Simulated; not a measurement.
The calculation used an electronic-structure code, DFT PBE+D3(BJ), scalar-relativistic, plane waves, PAW. Settings: cutoff 420 eV, Γ-centred meshes spaced at most about 0.3 Å⁻¹, and about 0.25 Å⁻¹ or finer for metals (2π included), Gaussian smearing. No spin polarisation.

Each guess is relaxed in cell and atoms at zero pressure, on a coarse mesh first where it starts far from rest and then on a converged one. The steps can't lower the symmetry of the start, but it can rise. Energies are static (0 K, no zero-point motion).

Two unrelaxed guesses for HCl4:

Guess 1.

```xyz
5
Lattice="-3.1386 3.1386 3.1386 3.1386 -3.1386 3.1386 3.1386 3.1386 -3.1386" Properties=species:S:1:pos:R:3 pbc="T T T"
H     0.0000    0.0000    0.0000
Cl    1.5693    1.5693   -1.5693
Cl   -1.5693    1.5693    1.5693
Cl    1.5693   -1.5693    1.5693
Cl    1.5693    1.5693    1.5693
```

Guess 2.

```xyz
5
Lattice="5.0326 0.0000 0.0000 0.0000 5.0326 0.0000 0.0000 0.0000 5.0326" Properties=species:S:1:pos:R:3 pbc="T T T"
H     2.5163    2.5163    2.5163
Cl    0.0000    2.5163    2.5163
Cl    2.5163    0.0000    2.5163
Cl    2.5163    2.5163    0.0000
Cl    0.0000    0.0000    0.0000
```

Problem. Do they relax into the same structure? If not, which is lower?

Solution. No. Guess 2 ends lower, by 89 meV/atom. Guess 1: Im-3m at 24.7 Å³/atom → Im-3m at 18.7 Å³/atom; Guess 2: Pm-3m at 25.5 Å³/atom → Pm-3m at 16.7 Å³/atom. Counting Cl atoms around H (those within 1.25 times the shortest such distance or 1.15 times the sum of covalent radii, 1.27 where that leaves under three; the shortest distance is added where it exceeds 1.18 times the sum of covalent radii), the end of guess 1 has H 8 from 2.5 Å and the end of guess 2 has H 6 from 2.2 Å. End of guess 1. Conventional cell: a = 5.723 Å. H has 8 Cl at 2.48 Å (long against the sum of covalent radii); around Cl lie 2 H at 2.48 Å and 6 Cl at 2.86 Å. End of guess 2. Conventional cell: a = 4.375 Å. H is surrounded by 6 Cl at 2.19 Å; Cl on a site of symmetry 4/mmm is surrounded by 2 H at 2.19 Å and 12 Cl at 3.09 Å; Cl on a site of symmetry m-3m is surrounded by 12 Cl at 3.09 Å (long against the sum of covalent radii).

Ends held by symmetry can be saddle points. Neither end is the lowest form computed: that has space group I4/mmm (No. 139) and lies 0.35 eV/atom below the better end. Even the lowest of the cells shown lies +0.59 eV/atom against the elements. In Pm-3m, Im-3m an odd number of electrons in the primitive cell allows no gap without spin; a larger cell or a magnetic state could open one. H stands nearly free of neighbours here, and without spin polarisation the energy of such atoms comes out too high. With hydrogen, zero-point motion can shift such differences by 10 meV/atom or more. A magnetic state wasn't ruled out in cells without spin, among them Pm-3m, Im-3m. Some structure types and database cells were kept out of the candidates from the start, so a known form may be missing.
